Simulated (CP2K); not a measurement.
The system is CuO.

```xyz
4
Lattice="3.2880 0.0000 0.0000 -1.6440 2.8475 0.0000 0.0000 0.0000 5.3850" Properties=species:S:1:pos:R:3 pbc="T T T"
Cu    1.6440    0.9492    0.0000
Cu    0.0000    1.8983    2.6925
O     1.6440    0.9492    3.3667
O     0.0000    1.8983    0.6742
```

Measurements of this composition are mostly on another form, of space group No. 15.

Base run:

| Property | Result |
| --- | --- |
| Program | CP2K 2026.2 |
| Functional | PBEsol |
| Potentials or basis | POTENTIAL_UZH Cu GTH-PBE-q11, O GTH-PBE-q6; TZVP-MOLOPT-PBE-GTH basis |
| Density cutoff | 8163 eV |
| k mesh | 9 × 9 × 5 |
| Occupations | fermi-dirac, width 0.05 eV |
| Spin | no spin polarisation |

Its results: band gap on the k mesh none (metal or under the smearing width); pressure -13.2 GPa; largest force 0.085 eV/Å.

Q: The run is repeated on the same cell with these changes: functional from PBEsol to PBE; eps_default from 1.0E-10 to 1.0E-9. What comes out?

A: Band gap on the k mesh none (metal or under the smearing width); pressure -7.5 GPa; largest force 0.083 eV/Å.

Caveats: the basis of atomic orbitals isn't converged, which shifts pressures, moduli and gaps; the run has no spin polarisation; semilocal functionals often make such compounds metallic where correlation or magnetic order opens a gap, which also shifts bond lengths; the potentials were made for another functional, which shifts forces and pressure (some runs).

Wall-clock times with 4 atoms in the input: PBE band structure, 7.4 min; PBEsol band structure, 7.5 min. They ran on 2 threads of AMD EPYC (Zen 3). Launch command: `OMP_NUM_THREADS=2 cp2k.psmp -i cuo_bands.inp -o cuo_bands.out`. Each time covers all that its run computed. The hosts were shared, so the times are rough.
